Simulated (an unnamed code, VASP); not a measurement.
CdTe: VASP beside the unnamed code

Contents of INCAR:

```
  ALGO = Fast
  EDIFF = 1E-6
  ENCUT = 520
  GGA = PS
  ISIF = 2
  ISMEAR = 0
  LASPH = True
  LCHARG = False
  LREAL = False
  LWAVE = False
  NBANDS = 26
  NELM = 100
  PREC = Accurate
  SIGMA = 0.02
```

File KPOINTS:

```
k-points
0
Gamma
  9 9 4
```

Contents of POSCAR:

```
CdTe
1.0
    4.5826748352      0.0000000029      0.0000000000
   -2.2913374201      3.9687128231      0.0000000000
    0.0000000000      0.0000000000      7.5163732315
Cd Te
2 2
Direct
    0.3333333333      0.6666666667      0.0052996898
    0.6666666667      0.3333333333      0.5052996898
    0.3333333333      0.6666666667      0.3797003102
    0.6666666667      0.3333333333      0.8797003102
```

Input for the unnamed code:

```yaml
crystal:
  lattice:
    - [4.5826748352, 2.9e-09, 0.0]
    - [-2.2913374201, 3.9687128231, 0.0]
    - [0.0, 0.0, 7.5163732315]
  atoms:
    - { symbol: Cd, position: [0.3333333333, 0.6666666667, 0.0052996898] }
    - { symbol: Cd, position: [0.6666666667, 0.3333333333, 0.5052996898] }
    - { symbol: Te, position: [0.3333333333, 0.6666666667, 0.3797003102] }
    - { symbol: Te, position: [0.6666666667, 0.3333333333, 0.8797003102] }
basis:
  ecutwfc: 420
kpoints:
  mp_grid: { grid: [9, 9, 4] }
  band_path:
    path:
      - [0.0, 0.0, 0.0]
      - [0.5, 0.0, 0.0]
      - [0.3333333333, 0.3333333333, 0.0]
      - [0.0, 0.0, 0.5]
      - [0.5, 0.0, 0.5]
      - [0.3333333333, 0.3333333333, 0.5]
    npoints: 1
hamiltonian:
  xc: pbesol
scf:
  occupations: { method: gaussian, width: 0.02 }
  n_extra_bands: 5
output:
  forces: true
  stress: true
  eigenvalues: true
  write_density: true
  write_potential: true
  elf: true
  volumetric_format: npy
```

Alike in both runs: task single point; functional PBEsol; k mesh 9 × 9 × 4; occupations gaussian, width 0.02 eV; no spin polarisation.

|  | VASP | unnamed code |
| --- | --- | --- |
| version | VASP 6.6.1 | unnamed code |
| potentials or method | VASP PAW PBE potentials, release 64 (Cd, Te) | scalar-relativistic, plane waves, PAW |
| plane-wave cutoff (eV) | 520 | 420 |
| valence electrons in the cell | 36 | 72 |

VASP gave:

| Quantity | Value |
| --- | --- |
| gap on the k mesh at the Fermi level (eV) | 0.69 |
| least direct gap on the mesh (eV) | 0.69 |
| pressure (GPa) | 0.2 |

**Question.** Estimate the unnamed code's values.

**Answer.** gap on the k mesh at the Fermi level (eV): 0.69; least direct gap on the mesh (eV): 0.69; pressure (GPa): 0.0.

The two sets of potentials don't hold the same shells in valence.

Caveats: the PAW data sets were made with another functional, which shifts forces and pressure a little (VASP); spin-orbit coupling is left out, which moves the levels of the heavy elements.

Time and hardware:

|  | VASP | unnamed code |
| --- | --- | --- |
| wall time | not given | 12 s |
| run on | 1 core | 2 threads |
| processor | AMD EPYC 9R45 (Zen 5) | Arm Neoverse V2 |
| launch command | `mpirun -np 1 vasp_std > vasp.out` | `dft run input.yaml --threads 2 --pin off --max-ram 5120MiB --backend cpu --events-out ev --progress --plain --runs-dir out` |

Each time is that of a single run on a shared host, so it is rough. A run may also have computed things that aren't shown. The unnamed code was a development build.
